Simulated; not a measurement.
Charge transition levels of a Si vacancy next to a Si vacancy in diamond Si

Supercell of 214 atoms (a = 16.298 Å, b = 16.298 Å, c = 16.298 Å, α = 90.00°, β = 90.00°, γ = 90.00°), the Γ point alone, the program with PAW and plane waves. Each charge state was relaxed with PBEsol; where several starts ran, each row takes the lowest. The valence top and gap of the host come from its small cell on a dense mesh, lined up by the mean potential. Energies hold the monopole and alignment terms (assumed dielectric constant 11.7) and put the Fermi level at the host's valence top.

PBEsol (host gap 0.46 eV):

```
charge  energy less that of q = +1 (eV)  moment (μB)  nearest atoms to the placed atom or the middle of the vacant sites (Å)
    +1                            0.000          1.0                                      Si 2.67, Si 2.67, Si 2.67, Si 2.68
    −1                            0.306          1.0                                      Si 2.63, Si 2.64, Si 2.71, Si 2.71
```

(1) Where do the PBEsol transition levels lie? A level (q/q′) is [E(q′) − E(q)]/(q − q′).

A level within a few tenths of an eV of an edge may be shallow, or near the edge only because that functional's gap is too small. A cell of this size at one k point can't place a shallow carrier.

Each state relaxed from one kind of start and may have missed a lower structure; the nearest atoms show where the structure changes with the charge.

## Answers

(1) Among the charges computed, from the valence top: (+1/−1) at 0.15 eV, across charges that are missing here (it is a level only if those are never the lowest).

The value of 0.15 eV marks where the positive and negative divacancies have equal energy, not where a single electron is captured. It is the mean of the (+1/0) and (0/−1) levels, so it fixes neither of them nor their separation. Reading it as a real transition would imply negative-U behaviour, whereas the silicon divacancy is known to have a stable neutral state between these two charges. The apparent direct transition therefore most likely reflects the missing neutral state.

Removing the two atoms leaves six dangling bonds, which rebond in part and leave defect orbitals in the gap. Both computed charges hold an odd number of electrons, consistent with one unpaired spin in each. The listed distances run from the centre of the divacancy and are not bond lengths. Their wider spread in the negative state suggests that the two added electrons alter the balance between rebonding and Jahn–Teller distortion, though these distances alone don't identify the distortion pattern.

Wall-clock times, where recorded: PBEsol single point (2 atoms), 2.1 s; PBEsol relaxation (2 runs, 214 atoms), 59 to 68 s each. They ran on one NVIDIA GB300 GPU, with 8 threads of Arm Neoverse V2. Launch command of the longest: `dft run in.yaml --threads 8 --pin off --max-ram 76000MiB --runs-dir r --events-out ev --progress --plain --backend cuda --devices 0,`. This isn't a like-for-like benchmark. The machines were shared, so the times are rough. The program was a development build.
